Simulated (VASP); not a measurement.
Zr3B, 8 atoms in the cell. Symmetry: P6_3/mmc, No. 194, hexagonal system. Conventional cell: a = 4.387 Å, b = 4.387 Å, c = 7.665 Å, α = 90.00°, β = 90.00°, γ = 120.00°. Zr (site symmetry -6m2) has 3 B at 2.53 Å and 6 Zr at 2.84 Å as nearest neighbours. Around Zr (site symmetry 3m) lie 4 B at 2.55 to 2.84 Å and 7 Zr at 2.56 to 2.84 Å. Around B (site symmetry -6m2) lie 11 Zr at 2.53 to 2.84 Å. The cell was built by a generator and needn't be a form met in nature.

- Program: VASP 6.6.1
- Task: single point
- Functional: r2SCAN
- Potentials or basis: VASP PAW PBE potentials, release 64 (Zr_sv, B)
- Cutoff: 520 eV
- k mesh: 6 × 6 × 4
- Occupations: gaussian, width 0.1 eV
- Spin: no spin polarisation
- Dipole correction: no
- Further INCAR settings: ALGO = Normal; EDIFF = 1e-07; NBANDS = 49

Potentials or basis: VASP PAW PBE potentials, release 64 (Zr_sv, B).

Run with:

```console
$ cat potpaw_PBE.64/Zr_sv/POTCAR potpaw_PBE.64/B/POTCAR > POTCAR
$ cp INCAR.step1 INCAR
$ mpirun -np 1 vasp_std > vasp.out
$ cp INCAR.step2 INCAR
$ mpirun -np 1 vasp_std > vasp.out
```

Hardware: 1 thread of Intel(R) Xeon(R) 6975P-C (Granite Rapids) (shared host).

How long does it take, and how much memory?

Wall time 4.5 min on 1 thread of Intel(R) Xeon(R) 6975P-C (Granite Rapids) (shared host), peak memory 0.35 GiB. Counts: scf iterations 15, k points 21.
